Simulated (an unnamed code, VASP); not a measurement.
**Two plane-wave programs on W**

```
CELL_PARAMETERS angstrom
1.58332 -5.02261 0.00000
1.58332 5.02261 0.00000
0.00000 0.00000 4.19029
ATOMIC_POSITIONS crystal
W 0.09800 0.90200 0.91000
W 0.59800 0.40200 0.59000
W 0.90200 0.09800 0.09000
W 0.40200 0.59800 0.41000
```

Alike in both runs: task single point; functional PBE; k mesh 6 × 6 × 4; occupations gaussian, width 0.1 eV; no spin polarisation.

|  | VASP | unnamed code |
| --- | --- | --- |
| version | VASP 6.6.1 | unnamed code |
| potentials or method | VASP PAW PBE potentials, release 64 (W_sv) | scalar-relativistic, plane waves, PAW |
| plane-wave cutoff (eV) | 520 | 420 |
| valence electrons in the cell | 56 | 56 |

```tsv
	VASP	unnamed code	unnamed code less VASP
gap on the k mesh at the Fermi level (eV)	none	none	-
rms of the force components (eV/Å)	11.283	10.607	-0.6768
```

Atom by atom the forces differ by 0.678 eV/Å (rms over components). A gap of «none» marks a metal or a gap that the smearing closes.

Caveats: the k mesh is coarse (spacing up to 0.37 Å⁻¹), so the values aren't converged; forces of over 1 eV/Å show positions far from the minimum, so gaps and moduli don't describe the material at rest. Spin-orbit coupling is left out, which matters for the levels of W.
